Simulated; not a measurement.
# BBr₃: input and output

Input file of the program:

```yaml
crystal:
  lattice:
    - [3.233344, 5.576101, 0.0]
    - [3.233344, -5.576101, 0.0]
    - [2.320898, 0.0, -6.941274]
  atoms:
    - { symbol: Br, position: [0.7416, 0.7416, 0.7428] }
    - { symbol: Br, position: [0.2584, 0.2584, 0.2572] }
    - { symbol: Br, position: [0.42083, 0.10837, 0.7701] }
    - { symbol: Br, position: [0.89163, 0.57917, 0.2299] }
    - { symbol: Br, position: [0.57917, 0.89163, 0.2299] }
    - { symbol: Br, position: [0.10837, 0.42083, 0.7701] }
    - { symbol: B, position: [0.4523, 0.4523, 0.6622] }
    - { symbol: B, position: [0.5477, 0.5477, 0.3378] }
  symmetry: { tolerance: 0.0003 }
kpoints:
  mp_grid: { grid: [6, 6, 5], shift: [0, 0, 0] }
  band_path:
    path:
      - [0.0, 0.0, 0.0]
      - [0.5, -0.5, 0.0]
      - [0.5, -0.5, -0.5]
      - [0.0, 0.0, -0.5]
      - [0.0, 0.0, 0.0]
      - [0.0, -0.5, -0.5]
      - [0.0, 0.0, 0.0]
      - [0.0, -0.5, 0.0]
    npoints: 8
magnetization:
  spin_polarized: false
scf:
  occupations: { method: fermi_dirac }
  lower_state_search: "off"
  max_iter: 200
hamiltonian:
  pseudopotentials: { kind: paw }
  xc: pbe
basis:
  ecutwfc: 420
  fft_grid_basis: typed
output:
  forces: true
  stress: true
  eigenvalues: true
  bader: true
  populations: true
  elf: true
  write_potential: true
  volumetric_format: npy
  dos:
    e_range: [-12, 8]
    de: 0.05
    projected: { site_lists: { B: [B], Br: [Br] } }
checkpoint:
  read: saved_state
```

The saved state is an earlier solution for the same cell, perhaps on another mesh. 

Output (shortened):

```
Pseudopotentials: kind: paw
Pseudopotential: Br, paw, valence charge 7, recommended cutoff 420 eV (normal), Br.paw
Pseudopotential: B, paw, valence charge 3, recommended cutoff 420 eV (normal), B.paw
Functional definition: PBE
  exchange = pbe_x(kappa = kappa, mu = beta*pi^2/3)
  correlation = pbe_c(beta = beta)
Crystal: 8 atoms, lattice volume = 250.295 Å³
Basis set: ecut = 420 eV, 4903 PW (Γ), exchange–correlation on 90×90×100 points (8 copies of the dense FFT grid, shifted against one another)
Bands: 32, of which v1, the nominal top of the filled ones, is band 24 counted from 1 (23 counted from 0)
Symmetry: 4 space group operations
Space group: C2/m (ITA 12), of the structure as read, at distance tolerance 1.9e-3 Å
k-points: 55 of 180
Initial density: read from a saved state, or passed on in memory by an earlier SCF of this step, an earlier step, the calling program or the single point that the run made first
Functional: x = pbe(κ = 0.804, μ = 0.2195), c = pbe(β = 0.0667)
SCF iter   1: F=—  Δρ=2.25e-4  dr2=1.04e-4
SCF iter   2: F=—  Δρ=9.35e-5  dr2=4.16e-5
SCF iter   3: F=—  Δρ=3.79e-5  dr2=1.12e-5
SCF iter   4: F=—  Δρ=1.41e-5  dr2=1.30e-6
SCF iter   5: F=—  Δρ=5.35e-6  dr2=1.71e-7
SCF iter   6: F=-17011.6173 eV  Δρ=1.53e-6  dr2=1.10e-8
Free energy (F): -17011.6173 eV
Harris-Foulkes:  -17011.6173 eV  (|F-HF|=5.89e-9)
Internal energy: -17011.4322 eV  (E = F + TS)
E sigma→0 (E₀):  -17011.5247 eV
Entropy (-TS):   -0.1851 eV (-23.139 meV/atom)
Fermi energy:    0.7348 eV
--- Per-component energies (eV) ---
  E_band       = -205.8476
  E_kinetic    = 866.6056
  E_local      = -1616.4070  (includes V_loc(G=0)·N_el)
  E_nonlocal   = 443.7369
  E_hartree    = 426.5396
  E_xc         = -1635.5873
  E_vxc        = -677.3920  (∫ρ·V_xc dr)
  E_paw        = -13637.3916  (= ΣΔE_a)
  E_vpaw       = -75.4697  (= ΣTr[D̂ρ^β])
  E_aug_tail   =  0.0000  (compensation charges beyond the density's cutoff)
  E_ewald      = -1858.9284
  E_smearing   = -0.1851  (= −TS)
--- Forces (eV/Å), atoms counted from 1 ---
  atom   1  Br    -1.8473     0.0000     0.8684
  atom   2  Br     1.8473     0.0000    -0.8684
  atom   3  Br     0.8112    -1.5155     1.0189
  atom   4  Br    -0.8112    -1.5155    -1.0189
  atom   5  Br    -0.8112     1.5155    -1.0189
  atom   6  Br     0.8112     1.5155     1.0189
  atom   7  B      0.1607     0.0000    -1.9555
  atom   8  B     -0.1607     0.0000     1.9555
--- Stress (GPa, compression-positive) ---
       -6.0344       0.0000      -0.1594
        0.0000      -5.8773       0.0000
       -0.1594       0.0000      -3.5104
  P = ⅓ Tr σ = -5.1407 GPa (-51.407 kbar)
--- Löwdin populations: 8 sites ---
  site symbol       q [e]
     0     Br      6.9090
     1     Br      6.9090
     2     Br      6.9137
     3     Br      6.9137
     4     Br      6.9137
     5     Br      6.9137
     6      B      3.1459
     7      B      3.1459
  spilling = 0.0049 (of n_electrons = 48.0000)
--- Bader charges: 8 sites ---
  site symbol  charge [e]  shift [e]
     0     Br     -0.2485     0.0011
     1     Br     -0.2485     0.0011
     2     Br     -0.2587     0.0011
     3     Br     -0.2587     0.0011
     4     Br     -0.2587     0.0011
     5     Br     -0.2587     0.0011
     6      B      0.7659     0.0034
     7      B      0.7659     0.0034
```

Origin: a known structure type with other elements, at an estimated volume, so it need not be a known compound. Caveats: many states at the Fermi level without spin polarisation, so a magnetic state may lie lower; atoms or cell far from equilibrium.

The run behind this (8 atoms in its input) took 1.8 min of wall time on one thread (processor not recorded). The program was a development build.
